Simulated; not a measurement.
An ordered 4-atom cell of AgSbSe₂ on the rocksalt lattice (P4/mmm) was relaxed with 5 functionals, cell and atoms free, the symmetry of the start kept (meshes: PBE 6×6×4, r2SCAN 6×6×4, PBEsol 6×6×4, LDA 6×6×4, HSE06 4×4×4). The calculation is spin-unpolarised, and the structure need not be a phase that has been made.

The r2SCAN result:
Space group P4/mmm (No. 123). a = 4.047 Å, b = 4.047 Å, c = 5.741 Å, α = 90.00°, β = 90.00°, γ = 90.00°
```json
{"atom": "Ag", "site": "1a", "symmetry": "4/mmm", "x": "0.0000", "y": "0.0000", "z": "0.0000"}
{"atom": "Se", "site": "1b", "symmetry": "4/mmm", "x": "0.0000", "y": "0.0000", "z": "0.5000"}
{"atom": "Sb", "site": "1d", "symmetry": "4/mmm", "x": "0.5000", "y": "0.5000", "z": "0.5000"}
{"atom": "Se", "site": "1c", "symmetry": "4/mmm", "x": "0.5000", "y": "0.5000", "z": "0.0000"}
```

It is tetragonal, P4/mmm (No. 123); a = 4.047 Å, c = 5.741 Å in the conventional setting, 23.51 Å³ an atom. Ag is surrounded by 6 Se at 2.86–2.87 Å; Se is surrounded by 4 Sb at 2.86 Å and 2 Ag at 2.87 Å; Sb is surrounded by 6 Se at 2.86–2.87 Å; Se is surrounded by 4 Ag at 2.86 Å and 2 Sb at 2.87 Å.

Task: Order the functionals by the relaxed volume, smallest first.
A. PBEsol
B. r2SCAN
C. LDA
D. PBE
E. HSE06

Result: C (22.07 Å³/atom), A (22.67 Å³/atom), E (23.27 Å³/atom), B (23.51 Å³/atom), D (23.98 Å³/atom).

Task: What lattice does PBEsol give?

Result: a = 3.981 Å, c = 5.723 Å; the volume differs by -3.6 % from r2SCAN's. Around Ag lie 6 Se at 2.81–2.86 Å; around Se lie 4 Sb at 2.81 Å and 2 Ag at 2.86 Å; around Sb lie 6 Se at 2.81–2.86 Å (further sites aren't listed).

Task: What lattice does PBE give?

Result: a = 4.054 Å, c = 5.836 Å; the volume differs by +2.0 % from r2SCAN's. Ag is surrounded by 6 Se at 2.87–2.92 Å; Se is surrounded by 4 Sb at 2.87 Å and 2 Ag at 2.92 Å; Sb is surrounded by 6 Se at 2.87–2.92 Å (further sites aren't listed).

Task: Held at the r2SCAN cell, what mean stress do LDA and PBE find, and does its sign point to their own minimum?

Result: Yes. LDA -4.45 GPa, and its relaxed volume is -6.1 % from r2SCAN's; PBE +1.25 GPa, and its relaxed volume is +2.0 % from r2SCAN's. Compression counts positive, so a positive stress asks for a larger cell.

The cell is metallic with PBE, r2SCAN, PBEsol, LDA, HSE06, and these meshes limit the relaxed cells of a metal.

Wall-clock times with 4 atoms in the input: LDA single point, 3.9 s; PBE band structure, 5.6 s; PBEsol relaxation, 12 s; LDA relaxation, 12 s; PBE relaxation, 18 s; r2SCAN relaxation, 44 s; HSE06 relaxation, 3.2 min. They ran on 2 threads (processor not recorded). The times give a sense of scale, and aren't a controlled comparison. The program was a development build.
